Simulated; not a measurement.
# Polymorphs of Sn4As

All numbers below come from an electronic-structure code, DFT PBE, scalar-relativistic, plane waves, PAW. All cells share a 420 eV cutoff and Γ-centred k meshes spaced at most about 0.3 Å⁻¹ (about 0.25 or finer for metals, 2π included). No spin polarisation.

Energies over the elements count from the elements' standard structures at the same level, with no fitted energy shifts. The references include grey tin.

Temperature and zero-point effects are left out. The comparison covers the computed candidates alone. The reference form of As is held partly by dispersion forces, which this level lacks.

Invented guesses were relaxed alike, and ends that match in structure were merged. ΔE counts from the first row. Coordination counts Sn atoms around As (those within 1.25 times the shortest such distance or 1.15 times the sum of covalent radii; a plus sign parts nearer from farther groups; the shortest distance is added where it is long for a bond). The ends were matched against large subsets of the Crystallography Open Database and the Materials Project, so a missing match doesn't prove that a structure is unreported.

```tsv
#	reached from	type and space group	atoms	Å³/atom	coordination	ΔE (meV/atom)	gap on mesh (eV)	in databases
1	random cell	P4/mmm (No. 123)	5	29.2	As 8 from 3.1 Å	0	0.00	no match
2	a relaxed cell, shaken at random and relaxed again	I4mm (No. 107)	5	30.2	As 4+4	20	0.00	no match
3	NiHg4 type (Im-3m)	Im-3m (No. 229)	5	30.8	As 8	106	0.00	no match
4	random cell	Pm-3m (No. 221)	5	32.2	As 6	285	0.00	no match
5	SO4 type (F-43m)	F-43m (No. 216)	5	59.8	As 4	585	0.00	no match
```

The lowest: Space group P4/mmm (No. 123), tetragonal, a = 4.467 Å, c = 7.312 Å. Sn is surrounded by 2 As at 3.06 Å and 5 Sn at 3.13–3.16 Å; As is surrounded by 8 Sn at 3.06 Å. Its energy over the elements is +0.14 eV/atom. The separate elements lie lower, so it is unstable against them. An observed structure of this formula, if there is one, may be missing.

```
CELL_PARAMETERS angstrom
4.46695 0.00000 0.00000
0.00000 4.46695 0.00000
0.00000 0.00000 7.31185
ATOMIC_POSITIONS crystal
Sn 0.00000 0.50000 0.78591
Sn 0.50000 0.00000 0.21409
Sn 0.00000 0.50000 0.21409
Sn 0.50000 0.00000 0.78591
As 0.50000 0.50000 0.50000
```

The second: Space group I4mm (No. 107), tetragonal, a = 6.990 Å, c = 6.174 Å. Sn is surrounded by 1 As at 2.89 Å, 4 Sn at 3.01–3.16 Å and 1 As at 3.23 Å; As has 4 Sn at 2.89 Å and 4 Sn at 3.23 Å. Counting Sn atoms around As, the first has As 8 from 3.1 Å and the second has As 4+4. Shaken at random and relaxed again, row 3 falls into row 2, 86 meV/atom lower, so it is a saddle point or a shallow minimum. Cells without such a test can be saddle points.

```cif
data_structure
_symmetry_space_group_name_H-M 'I4mm'
_symmetry_Int_Tables_number 107
_cell_length_a 6.9898
_cell_length_b 6.9898
_cell_length_c 6.1738
_cell_angle_alpha 90.000
_cell_angle_beta 90.000
_cell_angle_gamma 90.000
_cell_volume 301.63
loop_
_atom_site_label
_atom_site_type_symbol
_atom_site_symmetry_multiplicity
_atom_site_Wyckoff_symbol
_atom_site_fract_x
_atom_site_fract_y
_atom_site_fract_z
_atom_site_occupancy
Sn1 Sn 8 c 0.21550 0.78450 0.27872 1
As1 As 2 a 0.00000 0.00000 0.88489 1
```

Some structure types and database cells were kept out of the candidates from the start, so a known form may be missing.
